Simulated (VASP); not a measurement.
# Ge: saddle point by the improved dimer method

Ge, defect, 15 atoms in the cell. PBE, improved dimer method; PAW potentials Ge_d (PBE set).

Path: a Ge atom hops into a neighbouring Ge vacancy; Atoms free in the vibrations (from 0): 0, 3, 7, 8, 9.

## Input

INCAR.step1:
```
SYSTEM = Ge
PREC = Accurate ; ENCUT = 350
EDIFF = 1E-7 ; ISMEAR = 0
SIGMA = 0.05 ; LREAL = .FALSE.
LASPH = .TRUE. ; NELM = 100
ALGO = Normal ; LWAVE = .FALSE.
LCHARG = .FALSE. ; ISYM = 0
KPAR = 4 ; IBRION = 2
NSW = 100 ; ISIF = 2
EDIFFG = -0.005 ; POTIM = 0.5
```

INCAR.step2, as INCAR.step1 but for:
```
- EDIFF = 1E-7
- EDIFFG = -0.005
+ EDIFF = 1E-6
+ EDIFFG = -0.02
```

INCAR.step3, as INCAR.step2 but for:
```
- IBRION = 2
- NSW = 100
- ISIF = 2
- POTIM = 0.5
+ IBRION = 44
+ NSW = 300
```

INCAR.step4, as INCAR.step3 but for:
```
- EDIFF = 1E-6
- IBRION = 44
- NSW = 300
- EDIFFG = -0.02
+ EDIFF = 1E-7
+ IBRION = 5
+ NFREE = 2
+ POTIM = 0.015
+ NSW = 1
```

KPOINTS:
```
k-points
0
Gamma
  2 2 2
```

POSCAR.step1:
```
Ge
1.0
    0.0000000000      5.6578200000      5.6578200000
    5.6578200000      0.0000000000      5.6578200000
    5.6578200000      5.6578200000      0.0000000000
Ge
15
Direct
    0.3750000000      0.3750000000      0.8750000000
    0.3750000000      0.8750000000      0.3750000000
    0.3750000000      0.8750000000      0.8750000000
    0.8750000000      0.3750000000      0.3750000000
    0.8750000000      0.3750000000      0.8750000000
    0.8750000000      0.8750000000      0.3750000000
    0.8750000000      0.8750000000      0.8750000000
    0.2500000000      0.2500000000      0.2500000000
    0.2500000000      0.2500000000      0.7500000000
    0.2500000000      0.7500000000      0.2500000000
    0.2500000000      0.7500000000      0.7500000000
    0.7500000000      0.2500000000      0.2500000000
    0.7500000000      0.2500000000      0.7500000000
    0.7500000000      0.7500000000      0.2500000000
    0.7500000000      0.7500000000      0.7500000000
```

POSCAR.step2:
```
Ge
1.0
    0.0000000000      5.6578200000      5.6578200000
    5.6578200000      0.0000000000      5.6578200000
    5.6578200000      5.6578200000      0.0000000000
Ge
15
Direct
    0.3750000000      0.3750000000      0.8750000000
    0.3750000000      0.8750000000      0.3750000000
    0.3750000000      0.8750000000      0.8750000000
    0.8750000000      0.3750000000      0.3750000000
    0.8750000000      0.3750000000      0.8750000000
    0.8750000000      0.8750000000      0.3750000000
    0.8750000000      0.8750000000      0.8750000000
    0.3750000000      0.3750000000      0.3750000000
    0.2500000000      0.2500000000      0.7500000000
    0.2500000000      0.7500000000      0.2500000000
    0.2500000000      0.7500000000      0.7500000000
    0.7500000000      0.2500000000      0.2500000000
    0.7500000000      0.2500000000      0.7500000000
    0.7500000000      0.7500000000      0.2500000000
    0.7500000000      0.7500000000      0.7500000000
```

POSCAR.step3:
```
Ge                                      
1.0
    0.0000000000      5.6578200000      5.6578200000
    5.6578200000      0.0000000000      5.6578200000
    5.6578200000      5.6578200000      0.0000000000
Ge
15
Direct
    0.3593849328      0.3756329787      0.8804729594
    0.3665924756      0.8815374336      0.3653473404
    0.3713802548      0.8668037772      0.8690427865
    0.8760258535      0.3716204286      0.3736651992
    0.8689456233      0.3685670907      0.8716812732
    0.8726151664      0.8695300372      0.3703299014
    0.8690402095      0.8731306947      0.8723387649
    0.3056568995      0.3091941913      0.3129079335
    0.2545509307      0.2519944592      0.7318330857
    0.2516701272      0.7363461576      0.2471747284
    0.2495059218      0.7457082587      0.7415562246
    0.7349405059      0.2519011753      0.2498566799
    0.7503059951      0.2383970146      0.7437005743
    0.7498743549      0.7429991491      0.2431971774
    0.7445502892      0.7467835484      0.7428871894

   -0.0059703299     -0.0059684029     -0.0790099547
   -0.0059668872     -0.0790097205     -0.0059668715
   -0.0474998174     -0.0471914708     -0.0471923185
   -0.0790126486     -0.0059624827     -0.0059627631
   -0.0471929771     -0.0474950832     -0.0471918810
   -0.0471971800     -0.0471973130     -0.0474937731
   -0.0426343090     -0.0426265873     -0.0426284474
    0.5510508109      0.5510514798      0.5510459238
   -0.0061291618     -0.0061338797     -0.0791481582
   -0.0061272288     -0.0791438756     -0.0061319174
   -0.0471655439     -0.0472158739     -0.0472118124
   -0.0791450774     -0.0061271596     -0.0061294531
   -0.0472079773     -0.0471737541     -0.0472071255
   -0.0472091070     -0.0472108710     -0.0471698357
   -0.0425925655     -0.0425950054     -0.0426016122
```

POSCAR.step4:
```
Ge
1.0
    0.0000000000      5.6578200000      5.6578200000
    5.6578200000      0.0000000000      5.6578200000
    5.6578200000      5.6578200000      0.0000000000
Ge
15
Selective dynamics
Direct
    0.3662013599      0.3678826368      0.8856533720  T T T
    0.3674447159      0.8868286874      0.3657601484  F F F
    0.3689255969      0.8728138637      0.8710372416  F F F
    0.8852683529      0.3676959247      0.3678136354  T T T
    0.8723295008      0.3679274896      0.8728497374  F F F
    0.8735055110      0.8728214338      0.3673354280  F F F
    0.8713568235      0.8713870916      0.8707916071  F F F
    0.3076421403      0.3094533569      0.3078552840  T T T
    0.2492763701      0.2497076465      0.7302558836  T T T
    0.2503869564      0.7314060925      0.2478087682  T T T
    0.2483958044      0.7446832374      0.7425710791  F F F
    0.7309134491      0.2496736229      0.2496754392  F F F
    0.7432526150      0.2484184650      0.7444772845  F F F
    0.7443118983      0.7444943565      0.2477842335  F F F
    0.7458284456      0.7449524897      0.7443226762  F F F
```

POSCAR.step5:
```
Ge
1.0
    0.0000000000      5.6578200000      5.6578200000
    5.6578200000      0.0000000000      5.6578200000
    5.6578200000      5.6578200000      0.0000000000
Ge
15
Selective dynamics
Direct
    0.3741005290      0.3741003273      0.8758989436  T T T
    0.3741004893      0.8758987390      0.3741002621  F F F
    0.3740990040      0.8759003879      0.8759006367  F F F
    0.8758990445      0.3741001987      0.3741002520  T T T
    0.8759005826      0.3740988259      0.8759008834  F F F
    0.8759006796      0.8759006234      0.3740985634  F F F
    0.8749975791      0.8749976002      0.8749973678  F F F
    0.2571931703      0.2571931271      0.2571929799  T T T
    0.2571959166      0.2571956115      0.7284155688  T T T
    0.2571958173      0.7284151824      0.2571957464  T T T
    0.2512798073      0.7495751686      0.7495748126  F F F
    0.7284142852      0.2571959902      0.2571963363  F F F
    0.7495749756      0.2512799510      0.7495747924  F F F
    0.7495748540      0.7495749925      0.2512797961  F F F
    0.7495732655      0.7495732742      0.7495730585  F F F
```

Commands (each step's output is kept before the next begins):
```
cat potpaw_PBE.64/Ge_d/POTCAR > POTCAR
cp INCAR.step1 INCAR
cp POSCAR.step1 POSCAR
mpirun -np 8 vasp_std > vasp.out
cp INCAR.step2 INCAR
cp POSCAR.step2 POSCAR
mpirun -np 8 vasp_std > vasp.out
# the block under the positions in POSCAR is the starting axis: the straight line between the two relaxed ends
cp INCAR.step3 INCAR
cp POSCAR.step3 POSCAR
mpirun -np 8 vasp_std > vasp.out
# POSCAR: the saddle point
cp INCAR.step4 INCAR
cp POSCAR.step4 POSCAR
mpirun -np 8 vasp_std > vasp.out
# POSCAR: the relaxed minimum
cp POSCAR.step5 POSCAR
mpirun -np 8 vasp_std > vasp.out
```

## Result

- Barrier (eV): 0.453
- Barrier with zero-point energies (eV): 0.433
- Imaginary frequency (cm⁻¹): 78
- Imaginary modes at the saddle: 1
- Attempt frequency (THz): 10.7
- Force evaluations of the dimer: 48
- Largest force left (eV/Å): 0.0183

Vibrations (cm⁻¹; a negative value is imaginary):

| Mode | Minimum | Saddle |
|---|---|---|
| 1 | 240 | 202 |
| 2 | 224 | 192 |
| 3 | 209 | 186 |
| 4 | 204 | 185 |
| 5 | 199 | 182 |
| 6 | 186 | 172 |
| 7 | 178 | 171 |
| 8 | 169 | 146 |
| 9 | 155 | 141 |
| 10 | 121 | 107 |
| 11 | 120 | 100 |
| 12 | 109 | 82 |
| 13 | 90 | 80 |
| 14 | 73 | 49 |
| 15 | 44 | -78 |

Harmonic rate, classical:

| Temperature (K) | Jumps per second |
|---|---|
| 300 | 2.6e+05 |
| 600 | 1.7e+09 |
| 900 | 3.1e+10 |

The cell is Ge (16 atoms) with one Ge atom missing.

Limits: the cell holds 15 atoms, so the vacancy or interstitial meets its own images and the barrier isn't that of a lone defect; the attempt frequency counts five atoms alone, the hopping one and four around it, while all others are held.

VASP 6.6.1 took 1996 s on 8 cores (Intel Xeon 6975P-C (Granite Rapids)), a shared host.
